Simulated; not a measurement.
Structure relaxation of Ni3Br

Level of theory: DFT PBE, scalar-relativistic, plane waves, PAW. Cutoff 420 eV, Γ-centred k mesh, Gaussian smearing, no spin polarisation in the final step.

Ni3Br was placed on the anti-ReO3 structure type (Pm-3m, No. 221), with Br in place of Re, Ni in place of O, at a guessed volume.

```
CELL_PARAMETERS angstrom
4.20435 0.00000 0.00000
0.00000 4.20435 0.00000
0.00000 0.00000 4.20435
ATOMIC_POSITIONS crystal
Ni 0.50000 0.00000 0.00000
Ni 0.00000 0.50000 0.00000
Ni 0.00000 0.00000 0.50000
Br 0.00000 0.00000 0.00000
```

Cell and atoms relax at zero pressure; the relaxation can't lower the symmetry of the start. After a coarse first stage the cell is made exact in the group found at 0.06 Å.

The zero of energy is the elements' standard structures at the same level; no fitted shifts are applied.

Problem. Describe the relaxed structure.

Solution. It keeps Pm-3m (No. 221). The result has the ReO3 structure. Conventional cell: a = 4.411 Å. Ni is coordinated by 2 Br at 2.21 Å; Br is coordinated by 6 Ni at 2.21 Å.

```xyz
4
Lattice="4.4113 0.0000 0.0000 0.0000 4.4113 0.0000 0.0000 0.0000 4.4113" Properties=species:S:1:pos:R:3 pbc="T T T"
Ni    2.2057    0.0000    0.0000
Ni    0.0000    2.2057    0.0000
Ni    0.0000    0.0000    2.2057
Br    0.0000    0.0000    0.0000
```

Problem. What are its volume, energy, density and gap?

Solution. The volume per atom is 21.46 Å³. The density is 4.95 g/cm³. The energy over the elements is 1.28 eV/atom. The gap on the 10×10×10 mesh is 0 eV (a metal).

The final run used a 10×10×10 mesh on its 4-atom cell and 0.10 eV smearing. For metals, differences of a few meV/atom aren't resolved. A structure relaxed within its symmetry needn't be a true minimum. The steps took roughly 50 core-seconds in all.

Cost: 3 runs of about 0.75 core-minutes in all, on Intel Xeon Platinum 8259CL (Skylake/Cascade Lake) (shared hosts).